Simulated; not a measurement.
A relaxed cell of CrN is given with its symmetry left out. The cell was found from a structure generator's guess, not taken from experiment.

The calculation used DFT PBE, scalar-relativistic, plane waves, PAW. Cutoff 420 eV, Γ-centred mesh, Gaussian smearing, collinear spin.

```
Cr N
1.0
     2.50869    0.00000    0.00000
     0.00000    2.50869    0.00000
     0.00000    0.00000    2.50869
Cr N
1 1
Direct
  0.50000 0.50000 0.50000
  0.00000 0.00000 0.00000
```

Energies over the elements count from the elements' standard structures at the same level (N₂ as a molecule), with no fitted energy shifts.

Q: Find its symmetry and describe it.

A: Pm-3m (No. 221), the caesium chloride type. Conventional cell: a = 2.509 Å. Cr has 8 N at 2.17 Å and 6 Cr at 2.51 Å; N has 8 Cr at 2.17 Å and 6 N at 2.51 Å.

Q: How far does it lie from the elements in energy?

A: +0.19 eV/atom. It can't be a ground state, since the elements alone are lower.

Q: Is it a metal?

A: Yes, bands cross the Fermi level on the 22×22×22 mesh.

Q: Which magnetic moments does it keep?

A: 0.45 μB per atom net, the space between the atoms included; by site: Cr 0.9; N -0.1 μB.

The last run used collinear spin, a 22×22×22 mesh for its 2-atom cell and Gaussian smearing of 0.10 eV. Another magnetic order may lie lower. A structure relaxed within its symmetry needn't be a true minimum.

Wall time of the runs with 2 atoms in the input, where recorded: PBE single point, 3.4 s; PBE cell relaxation (2 runs), 31 to 50 s each. They ran on one thread of Arm Neoverse V2. The times give a sense of scale, and aren't a controlled comparison. The hosts were shared with other jobs. The program was a development build.
